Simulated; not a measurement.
# Al (sc type): a single-point run

Aim: a sound single-point run of Al (sc type).

Method: DFT, PBEsol, PAW with the program's default frozen-core files, scalar-relativistic.

1 further run of the same task is left out (set aside as unsound or not needed). Runs told in other sessions of the task aren't counted.

### Step 1. The structure to begin with

Symmetry: Pm-3m, No. 221, cubic system. Conventional cell: a = 2.214 Å, b = 2.214 Å, c = 2.214 Å, α = 90.00°, β = 90.00°, γ = 90.00°. Around Al (site symmetry m-3m) lie 6 Al at 2.21 Å.

Coordinates:

```xyz
1
Lattice="2.2136 0.0000 0.0000 0.0000 2.2136 0.0000 0.0000 0.0000 2.2136" Properties=species:S:1:pos:R:3 pbc="T T T"
Al    0.0000    0.0000    0.0000
```

### Step 2. Running it

input.yaml

```yaml
crystal:
  lattice:
    - [2.2135703432, 0.0, 0.0]
    - [0.0, 2.2135703432, 0.0]
    - [0.0, 0.0, 2.2135703432]
  atoms:
    - { symbol: Al, position: [0.0, 0.0, 0.0] }
kpoints:
  mp_grid: { grid: [16, 16, 16] }
scf:
  occupations: { method: fermi_dirac, width: 0.08 }
  max_iter: 50
hamiltonian:
  xc: pbesol
  pseudopotentials: { kind: paw }
output:
  forces: true
  stress: true
  eigenvalues: true
  populations: true
magnetization:
  spin_polarized: true
  initial_magnetization: 7
```

Launch:

```sh
dft run input.yaml --threads 1 --pin off --max-ram 2048MiB --backend cpu --events-out ev --progress --plain --runs-dir out
```

What happens when this is run?

The program finished normally, with warnings (seeded moment not kept). It gives a pressure of 119 GPa, which is large; a structure far from rest gives such values too, whatever the setting.

In the input, magnetization.spin_polarized is true; magnetization.initial_magnetization is 7. A typed moment is only a start; here the run ends at the energy of the run without it (within 1 meV an atom), so the result stands.

No remedy is needed.

Cost: of two timed runs behind this, the shorter took 1.4 s of wall time and the longer 5.2 s, on one thread of Arm Neoverse V1. The hosts were shared with other jobs. The program was a development build.
